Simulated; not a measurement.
Level of theory: DFT PBE, scalar-relativistic, plane waves, PAW. All cells share a 420 eV cutoff and Γ-centred k meshes spaced at most about 0.3 Å⁻¹ (about 0.25 or finer for metals, 2π included). No spin polarisation.

Temperature and zero-point effects are left out.

**Question.** Order these relaxed structures of LuIn₂SiAu₂ by energy, lowest first, with the energy over the lowest of them.
A. Space group R3m (No. 160), trigonal, a = 4.258 Å, c = 28.814 Å. Lu has 6 Au at 2.96–3.03 Å, 3 Si at 2.99 Å and 1 In at 3.28 Å; In on its first site has 1 Si at 2.69 Å, 3 In at 3.12 Å and 3 Au at 3.60 Å; Si has 3 Au at 2.46 Å, 1 In at 2.69 Å, 3 Lu at 2.99 Å and 1 Au at 3.35 Å; around Au on its first site lie 3 Si at 2.46 Å and 3 Lu at 3.03 Å; 2 more sites not described.
B. Space group P-4m2 (No. 115), tetragonal, a = 4.514 Å, c = 6.866 Å. Lu is surrounded by 4 Au at 2.78 Å, 4 Si at 3.19 Å and 2 In at 3.43 Å; around In on its first site lie 4 Au at 2.90 Å, 4 In at 3.19 Å and 2 Si at 3.43 Å; Si is surrounded by 4 Au at 2.78 Å, 4 Lu at 3.19 Å and 2 In at 3.43 Å; Au is surrounded by 2 Lu at 2.78 Å, 2 Si at 2.78 Å and 4 In at 2.90 Å; 1 more site not described.
C. Space group P-3m1 (No. 164), trigonal, a = 4.919 Å, c = 5.966 Å. Around Lu lie 2 Si at 2.98 Å, 6 Au at 3.12 Å and 6 In at 3.31 Å; In is surrounded by 5 Au at 2.87–2.99 Å, 3 Si at 3.12 Å and 3 Lu at 3.31 Å; Si has 2 Lu at 2.98 Å, 6 In at 3.12 Å and 6 Au at 3.30 Å; around Au lie 5 In at 2.87–2.99 Å, 3 Lu at 3.12 Å and 3 Si at 3.30 Å.
D. Space group P-4m2 (No. 115), tetragonal, a = 4.138 Å, c = 7.556 Å. Lu is surrounded by 4 Au at 2.91 Å, 4 Si at 2.93 Å and 4 In at 3.40 Å; around In lie 1 Au at 2.81 Å, 4 Au at 3.00 Å, 2 Lu at 3.40 Å, 2 Si at 3.40 Å and 4 In at 3.64 Å; Si has 4 Au at 2.91 Å, 4 Lu at 2.93 Å and 4 In at 3.40 Å; Au has 1 In at 2.81 Å, 2 Lu at 2.91 Å, 2 Si at 2.91 Å and 4 In at 3.00 Å.
E. Space group R-3m (No. 166), trigonal, a = 5.156 Å, c = 17.310 Å. Around Lu lie 6 Au at 3.01 Å and 2 In at 3.41 Å; In has 1 Au at 2.77 Å, 3 Si at 3.02 Å, 3 In at 3.16 Å and 1 Lu at 3.41 Å; Si has 2 Au at 2.47 Å and 6 In at 3.02 Å; Au is surrounded by 1 Si at 2.47 Å, 1 In at 2.77 Å, 3 Lu at 3.01 Å and 3 Au at 3.09 Å.

**Answer.** D (0 meV/atom), B (31 meV/atom), A (65 meV/atom), C (98 meV/atom), E (113 meV/atom). Counting Au, In or Lu atoms around Si (for each partner element, those within 1.25 times its shortest distance or 1.15 times the sum of covalent radii, where it is the nearest in units of that sum or under 1.3; a plus sign parts groups by distance over the sum of covalent radii): D has Si 4+4; B has Si 8; A has Si 7; C has Si 2+6; E has Si 2+6. All come from invented guesses.

The k mesh leaves some 4 meV/atom of noise in the energy of each metallic cell. Spin–orbit coupling, which can matter for Au, is left out. Cells relaxed within their symmetry can be saddle points. Some structure types and database cells were kept out of the candidates from the start, so a known form may be missing.
